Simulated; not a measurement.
TlI from its elements: all-electron against pseudopotential results

```yaml
crystal:
  lattice:
    - [4.28546, 0.00000, 0.00000]
    - [0.00000, 4.28546, 0.00000]
    - [0.00000, 0.00000, 4.28546]
  atoms:
    - { symbol: Tl, position: [0.00000, 0.00000, 0.00000] }
    - { symbol: I, position: [0.50000, 0.50000, 0.50000] }
```

The cell comes from a relaxation on PAW files under the same functional, begun from a database entry that needn't be the ground state.

Computed with an electronic-structure code; functional PBE, scalar-relativistic. Settings: a Γ-centred 7×7×7 k mesh, Fermi–Dirac smearing of 0.02 eV, no spin polarisation. Methods: LAPW: all electrons, basis error target 0.5 meV/atom; PAW: frozen-core files, cutoff 420 eV.

The elements are taken as I solid I2, Tl hcp, each relaxed on PAW files under the same functional and computed by the same method as the compound; zero-point and thermal terms are left out. PBE lacks dispersion, which leaves layered or molecular solids underbound, be they references or the compound itself.

Spin–orbit coupling is left out, which matters for the heavy atoms.

(1) Give the formation energy by each method, with the residual pressure at this cell and the LAPW gap.

(2) Give the LAPW value for one formula unit in kJ/mol.

## Answers

(1) 

```
method  ΔE(formation) (eV/atom)  P at this cell (GPa)  gap (eV)
  LAPW                   -0.629                  0.00      1.82
   PAW                   -0.631                  0.00         –
```

(2) -0.629 eV/atom × 2 atoms × 96.485 kJ/(mol·eV) = -121.4 kJ/mol, at zero temperature and without zero-point motion.

Of two timed runs behind this (inputs of 2 atoms), the shorter needed 4.8 s of wall time and the longer 18 s, on one thread of Arm Neoverse V1. Launch command: `dft run input.yaml --threads 1 --pin off --max-ram 2048MiB --backend cpu --events-out ev --progress --plain --runs-dir out`. The hosts were shared, and the program was a development build.
